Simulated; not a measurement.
Level of theory: DFT PBE, scalar-relativistic, plane waves, PAW. Settings: cutoff 420 eV, Γ-centred meshes spaced at most about 0.3 Å⁻¹, and about 0.25 Å⁻¹ or finer for metals (2π included), Gaussian smearing. No spin polarisation.

All energies are static (0 K, no zero-point motion).

Task: Which of these relaxed structures of NaP3 is the lowest in energy?
A.

```xyz
8
Lattice="3.1054 1.7929 5.8745 -3.1054 1.7929 5.8745 0.0000 -3.5858 5.8745" Properties=species:S:1:pos:R:3 pbc="T T T"
Na    0.0000    0.0000    0.0000
Na    0.0000    0.0000    8.8117
P     1.2435    0.0000    4.4059
P    -0.6218    1.0769    4.4059
P    -0.6218   -1.0769    4.4059
P    -1.2435    0.0000   13.2176
P     0.6218   -1.0769   13.2176
P     0.6218    1.0769   13.2176
```

B.

```xyz
4
Lattice="0.0000 3.2274 3.2274 3.2274 0.0000 3.2274 3.2274 3.2274 0.0000" Properties=species:S:1:pos:R:3 pbc="T T T"
Na    0.0000    0.0000    0.0000
P     3.2274    3.2274    3.2274
P     1.6137    1.6137    1.6137
P     4.8412    4.8412    4.8412
```

C.

```xyz
8
Lattice="5.9612 0.0000 0.0000 -2.9806 5.1625 0.0000 0.0000 0.0000 5.8494" Properties=species:S:1:pos:R:3 pbc="T T T"
Na    2.9806    1.7208    2.9247
Na    0.0000    3.4417    2.9247
P     1.9613    3.3970    0.5650
P     2.0387    0.0000    0.5650
P    -1.0193    1.7656    0.5650
P    -1.9613    3.3970    5.2844
P     3.9225    0.0000    5.2844
P     1.0193    1.7656    5.2844
```

D.

```xyz
8
Lattice="4.6737 0.0000 0.0000 -2.3368 4.0475 0.0000 0.0000 0.0000 7.9957" Properties=species:S:1:pos:R:3 pbc="T T T"
Na    0.0000    2.6983    1.9989
Na    2.3368    1.3492    5.9968
P     0.0000    0.0000    1.9989
P     0.0000    0.0000    5.9968
P     0.0000    2.6983    4.9008
P     2.3368    1.3492    0.9029
P     0.0000    2.6983    7.0928
P     2.3368    1.3492    3.0949
```

Result: C. The next of these, A, lies 249 meV/atom higher. Forms: C P-31m; A R-3c; B BiF3 (D0_3) type, Fm-3m; D anti-Na3As type, P6_3/mmc. Counting P atoms around Na (those within 1.25 times the shortest such distance or 1.15 times the sum of covalent radii; a plus sign parts nearer from farther groups): C has Na 6; A has Na 6; B has Na 8+6; D has Na 11. C holds P–P nets (shortest 2.20 Å); A holds P–P units of three or more atoms (shortest 2.15 Å); D holds P–P pairs (shortest 2.19 Å) (bonds between like non-metal atoms; other contacts aren't counted). All come from invented guesses. Shaken at random and relaxed again, C came back.

Cells without such a test can be saddle points. Some types were kept out of the candidates beforehand, so the set may lack a known form.
